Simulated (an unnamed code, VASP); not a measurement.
# Two plane-wave programs on LiO

```
CELL_PARAMETERS angstrom
0.00000 2.63575 2.63575
2.63575 0.00000 2.63575
2.63575 2.63575 0.00000
ATOMIC_POSITIONS crystal
Li 0.50000 0.50000 0.50000
Li 0.75000 0.75000 0.75000
O 0.00000 0.00000 0.00000
O 0.25000 0.25000 0.25000
```

Change from the starting cell: species swapped into the LiIn type (Fd-3m, No. 227).

Alike in both runs: functional PBE; k mesh 16 × 16 × 16; occupations gaussian, width 0.1 eV; collinear spin.

The unnamed code relaxed the structure, and its values are those at the end. VASP's run is a single point on that final structure, the one shown.

```csv
,VASP,unnamed code
version,VASP 6.6.1,unnamed code
potentials or method,"VASP PAW PBE potentials, release 64 (Li_sv, O)","scalar-relativistic, plane waves, PAW"
plane-wave cutoff (eV),520,420
valence electrons in the cell,18,18
```

```tsv
	VASP	unnamed code	unnamed code less VASP
gap on the k mesh at the Fermi level (eV)	none	none	-
net moment per atom (μB)	0.50	0.50	0.000
size of the moment on the site where the two differ most (μB)	0.88	0.99	+0.105
```

Site moments also hang on the region over which each program counts them. A gap of «none» marks a metal or a gap that the smearing closes.

Time and hardware:

|  | unnamed code | VASP |
| --- | --- | --- |
| wall time | 51 s | not given |
| run on | 1 thread | 1 core |
| processor | Arm Neoverse N1 | Intel Xeon Platinum 8488C (Sapphire Rapids) |
| launch command | `dft run input.yaml --threads 1 --pin off --max-ram 2048MiB --backend cpu --events-out ev --progress --plain --runs-dir out` | `mpirun -np 1 vasp_std > vasp.out` |

Each run was timed once on a host shared with other jobs, which can slow it. The unnamed code's time covers its whole relaxation, of 3 steps. The unnamed code was a development build. These times show the scale of the cost.
